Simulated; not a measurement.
Theory: DFT PBE, scalar-relativistic, plane waves, PAW. All cells share a 420 eV cutoff and Γ-centred k meshes spaced at most about 0.3 Å⁻¹ (about 0.25 or finer for metals, 2π included). No spin polarisation.

All energies are static (0 K, no zero-point motion).

Compare these two cells of Si3Ge2Pt, each relaxed at this level.

A.

```
Si Ge Pt
1.0
     2.70867   -4.84928    0.00000
     2.70867    4.84928    0.00000
     0.00000    0.00000    4.65484
Si Ge Pt
3 2 1
Direct
  0.75105 0.24895 0.00000
  0.24895 0.75105 0.00000
  0.00000 0.00000 0.00000
  0.75660 0.75660 0.50000
  0.24340 0.24340 0.50000
  0.50000 0.50000 0.00000
```

B.

```
Si Ge Pt
1.0
     4.77618    0.00000    0.00000
    -2.38809    4.13629    0.00000
     0.00000    0.00000    5.57077
Si Ge Pt
3 2 1
Cartesian
  2.3881 0.0000 2.7854
  -1.1940 2.0681 2.7854
  1.1940 2.0681 2.7854
  0.0000 2.7575 0.0000
  2.3881 1.3788 0.0000
  0.0000 0.0000 0.0000
```

Question: Which would you expect to be lower, and how large is the difference?

Answer: A is lower, by 60 meV/atom. A has space group Cmmm (No. 65), 20.4 Å³/atom and no gap on its mesh; B has space group P6/mmm (No. 191), 18.3 Å³/atom and no gap. The shortest distance is 2.41 Å (Si–Si) in A and 2.39 Å (Si–Si) in B. A holds Si–Si units of three or more atoms (shortest 2.41 Å) and Ge–Ge chains (shortest 2.64 Å); B holds Si–Si nets (shortest 2.39 Å). The lower one is the more open, so pressure narrows the difference. Even the lower one lies +0.43 eV/atom against the reference forms of the elements (uncorrected), so neither is stable at this level. In A, Si on a site of symmetry m2m is surrounded by 1 Si at 2.41 Å, 1 Pt at 2.43 Å and 2 Si at 2.71 Å; Ge is surrounded by 2 Ge at 2.64–2.78 Å, 2 Si at 2.67 Å and 2 Pt at 2.71 Å; around Pt lie 2 Si at 2.43 Å, 2 Si at 2.71 Å and 4 Ge at 2.71 Å; 1 more site not described. In B, around Si lie 4 Si at 2.39 Å and 4 Ge at 3.11 Å; Ge is surrounded by 3 Ge at 2.76 Å, 3 Pt at 2.76 Å and 6 Si at 3.11 Å; Pt has 6 Ge at 2.76 Å. Both come from invented guesses. The lowest form computed isn't among them: it has space group P6_3/mmc (No. 194), 17.4 Å³/atom and lies 0.35 eV/atom below the best shown.

Spin–orbit coupling, which can matter for Pt, is left out. Cells relaxed within their symmetry can be saddle points. Some structure types and database cells were kept out of the candidates from the start, so a known form may be missing.
